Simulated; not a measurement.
The calculation used DFT PBE, scalar-relativistic, plane waves, PAW. Settings: cutoff 420 eV, Γ-centred meshes spaced at most about 0.3 Å⁻¹, and about 0.25 Å⁻¹ or finer for metals (2π included), Gaussian smearing. No spin polarisation.

These are static total energies at zero pressure.

Question: Which of these relaxed structures of Cs3LuO3 is the lowest in energy?
A.

```xyz
7
Lattice="5.5449 0.0000 0.0000 0.0000 5.5449 0.0000 0.0000 0.0000 5.5449" Properties=species:S:1:pos:R:3 pbc="T T T"
Cs    0.0000    2.7725    0.0000
Cs    0.0000    0.0000    2.7725
Cs    2.7725    0.0000    0.0000
Lu    2.7725    2.7725    2.7725
O     2.7725    0.0000    2.7725
O     2.7725    2.7725    0.0000
O     0.0000    2.7725    2.7725
```

B.

```xyz
7
Lattice="-2.3579 3.8268 5.5307 2.3579 -3.8268 5.5307 2.3579 3.8268 -5.5307" Properties=species:S:1:pos:R:3 pbc="T T T"
Cs    2.3579    0.0000    2.9473
Cs    0.0000    3.8268    2.5835
Cs    0.0000    0.0000    5.5307
Lu    0.0000    0.0000    0.0000
O     0.0000    2.1040    0.0000
O     0.0000    5.5496    0.0000
O     2.3579    0.0000    0.0000
```

C.

```xyz
7
Lattice="4.0796 0.0000 0.0000 0.0000 4.0796 0.0000 0.0000 0.0000 12.7068" Properties=species:S:1:pos:R:3 pbc="T T T"
Cs    2.0398    2.0398    3.1601
Cs    2.0398    2.0398    9.5467
Cs    0.0000    0.0000    0.0000
Lu    0.0000    0.0000    6.3534
O     0.0000    0.0000    4.3310
O     0.0000    0.0000    8.3759
O     2.0398    2.0398    0.0000
```

Answer: B. The next of these, C, lies 128 meV/atom higher. Forms: B Immm; C P4/mmm; A Pm-3m. Counting O atoms around Cs and Lu (those within 1.25 times the shortest such distance or 1.15 times the sum of covalent radii; a plus sign parts nearer from farther groups; a slash parts the counts of unlike sites): B has Cs 3/4, Lu 2+2; C has Cs 4/5, Lu 2; A has Cs 4, Lu 6. All come from invented guesses. The lowest form computed isn't among them: it has space group P1 (No. 1), 27.6 Å³/atom and lies 0.53 eV/atom below the best shown.

Cells relaxed within their symmetry can be saddle points. Some types were kept out of the candidates beforehand, so the set may lack a known form.
